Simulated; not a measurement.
N started midway between two neighbours in rocksalt PbS, 65 atoms, charge 0

All numbers come from an electronic-structure code (PAW, plane waves, no spin–orbit coupling) at the single k point (¼, ¼, ¼) without its symmetry partners. The atoms were relaxed with PBEsol in a fixed cell; other functionals are single points on those atoms unless said otherwise. The valence top and gap of the host come from its small cell on a dense mesh, with the band extrema sought between the mesh points, lined up by the mean potential, PBEsol gap 0.19 eV, HSE06 gap 0.71 eV.

Relaxed structure:

```cif
data_structure
_symmetry_space_group_name_H-M 'P 1'
_symmetry_Int_Tables_number 1
_cell_length_a 11.8000
_cell_length_b 11.8000
_cell_length_c 11.8000
_cell_angle_alpha 90.000
_cell_angle_beta 90.000
_cell_angle_gamma 90.000
_cell_volume 1643.03
loop_
_atom_site_label
_atom_site_type_symbol
_atom_site_fract_x
_atom_site_fract_y
_atom_site_fract_z
_atom_site_occupancy
S1 S 0.25190 0.00034 0.00060 1
S2 S 0.25296 0.99378 0.50119 1
S3 S 0.25201 0.50087 0.99245 1
S4 S 0.21684 0.46704 0.47382 1
S5 S 0.75194 0.00060 0.00036 1
S6 S 0.75244 0.00168 0.50026 1
S7 S 0.75169 0.50066 0.00081 1
S8 S 0.74570 0.50218 0.50137 1
S9 S 0.00074 0.24935 0.99626 1
S10 S 0.99794 0.24557 0.49614 1
S11 S 0.00257 0.74929 0.00003 1
S12 S 0.00650 0.74250 0.50024 1
S13 S 0.50073 0.25163 0.00094 1
S14 S 0.49489 0.25872 0.50111 1
S15 S 0.50290 0.75188 0.00274 1
S16 S 0.50723 0.75813 0.50305 1
S17 S 0.00100 0.99738 0.24925 1
S18 S 0.00245 0.00022 0.74872 1
S19 S 0.99812 0.49739 0.24342 1
S20 S 0.00018 0.50087 0.74216 1
S21 S 0.50099 0.00159 0.25189 1
S22 S 0.50270 0.00241 0.75149 1
S23 S 0.49695 0.50180 0.25799 1
S24 S 0.50377 0.50271 0.75761 1
S25 S 0.24877 0.24700 0.24449 1
S26 S 0.25253 0.24808 0.74367 1
S27 S 0.25261 0.74634 0.25397 1
S28 S 0.25387 0.75149 0.75501 1
S29 S 0.74888 0.24999 0.24946 1
S30 S 0.75191 0.25127 0.74885 1
S31 S 0.75244 0.74991 0.25144 1
S32 S 0.75342 0.75149 0.75126 1
Pb1 Pb 0.00194 0.00013 0.99951 1
Pb2 Pb 0.00061 0.99804 0.49943 1
Pb3 Pb 0.00138 0.49985 0.99687 1
Pb4 Pb 0.98257 0.50037 0.49984 1
Pb5 Pb 0.50156 0.00138 0.00105 1
Pb6 Pb 0.50320 0.00248 0.50092 1
Pb7 Pb 0.50036 0.50080 0.00155 1
Pb8 Pb 0.50004 0.50773 0.50482 1
Pb9 Pb 0.25091 0.25012 0.99698 1
Pb10 Pb 0.25091 0.23249 0.49967 1
Pb11 Pb 0.25222 0.74899 0.00088 1
Pb12 Pb 0.25978 0.74688 0.50393 1
Pb13 Pb 0.75138 0.25048 0.99965 1
Pb14 Pb 0.74921 0.24908 0.49958 1
Pb15 Pb 0.75271 0.75067 0.00112 1
Pb16 Pb 0.75368 0.75295 0.50098 1
Pb17 Pb 0.25089 0.99757 0.24854 1
Pb18 Pb 0.25265 0.00034 0.75141 1
Pb19 Pb 0.24889 0.49819 0.23666 1
Pb20 Pb 0.25831 0.50531 0.74204 1
Pb21 Pb 0.75143 0.00016 0.24911 1
Pb22 Pb 0.75294 0.00172 0.75121 1
Pb23 Pb 0.74878 0.49988 0.24827 1
Pb24 Pb 0.75212 0.50135 0.75242 1
Pb25 Pb 0.00063 0.24934 0.24817 1
Pb26 Pb 0.00365 0.25213 0.74727 1
Pb27 Pb 0.00316 0.74801 0.25080 1
Pb28 Pb 0.00364 0.75041 0.75039 1
Pb29 Pb 0.49919 0.25184 0.25094 1
Pb30 Pb 0.50189 0.25191 0.75058 1
Pb31 Pb 0.50184 0.75079 0.25123 1
Pb32 Pb 0.50399 0.75260 0.75329 1
N1 N 0.30544 0.55082 0.54263 1
```

Chemical potentials μ are those of reference phases of the elements at zero temperature by the same functional (the usual solids, diamond for C, grey Sn, and the molecules H2, N2, O2, F2, Cl2, Br2 and S8).

```csv
functional,E(defect) − E(host) − Σ nμ + q·E_VBM (eV),monopole (eV),alignment (eV),formation energy at E_F = VBM (eV),moment (μB),"wall time, shared host"
PBEsol,2.81,0.00,0.00,2.81,1.0,16 s on NVIDIA GB200 (relaxation)
```

**Question.** Estimate the formation energy and moment that HSE06 gives on these atoms.

**Answer.** 3.44 eV at E_F = VBM, moment 1.0 μB.

HSE06 one-electron levels near the gap (the ten most localised at most), from the host's valence top:

```csv
level (eV),spin,filling,atoms sharing it,element of the atom with most weight
0.51,down,0.00,8.2,N
```

All elements are taken at their own reference at once; growth conditions shift these energies, within the limits that competing phases set.

One k point and a cell of this size can leave errors of several tenths of an eV in such numbers.
